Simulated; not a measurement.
The calculation used DFT PBE, scalar-relativistic, plane waves, PAW. All cells share a 420 eV cutoff and Γ-centred k meshes spaced at most about 0.3 Å⁻¹ (about 0.25 or finer for metals, 2π included). No spin polarisation.

These are static total energies at zero pressure.

Two relaxed structures of NbTe6Mo2:

A.

```
CELL_PARAMETERS angstrom
3.08727 1.78243 7.99082
-3.08727 1.78243 7.99082
0.00000 -3.56487 7.99082
ATOMIC_POSITIONS crystal
Nb 0.00000 0.00000 0.00000
Te 0.58528 0.26005 0.92279
Te 0.26005 0.92279 0.58528
Te 0.92279 0.58528 0.26005
Te 0.07721 0.41472 0.73995
Te 0.73995 0.07721 0.41472
Te 0.41472 0.73995 0.07721
Mo 0.66664 0.66664 0.66664
Mo 0.33336 0.33336 0.33336
```

B.

```
CELL_PARAMETERS angstrom
3.56492 0.00000 0.00000
-1.78246 3.08731 0.00000
0.00000 0.00000 23.50565
ATOMIC_POSITIONS crystal
Nb 0.00000 0.00000 0.00000
Te 0.66667 0.33333 0.25807
Te 0.66667 0.33333 0.58593
Te 0.66667 0.33333 0.91907
Te 0.33333 0.66667 0.08092
Te 0.33333 0.66667 0.41407
Te 0.33333 0.66667 0.74193
Mo 0.00000 0.00000 0.33608
Mo 0.00000 0.00000 0.66392
```

Question: Which arrangement of the elements on these sites is preferred, and by what margin?

Answer: A is lower, by 19 meV/atom. The two share one framework of sites and differ in which element sits where. A has space group R-3 (No. 148), 29.3 Å³/atom and no gap on its mesh; B has space group P-3m1 (No. 164), 28.7 Å³/atom and no gap. Counting Te atoms around Mo and Nb (those within 1.25 times the shortest such distance or 1.15 times the sum of covalent radii), A and B both have Nb 6, Mo 6. Both come from invented guesses.

The k mesh leaves some 4 meV/atom of noise in the energy of each metallic cell. No dispersion correction is applied, so the spacing and binding between layers, chains or molecules are poorly described (R-3, P-3m1), and this can change margins and order among such cells. Spin–orbit coupling, which can matter for Te, is left out. Cells relaxed within their symmetry can be saddle points.
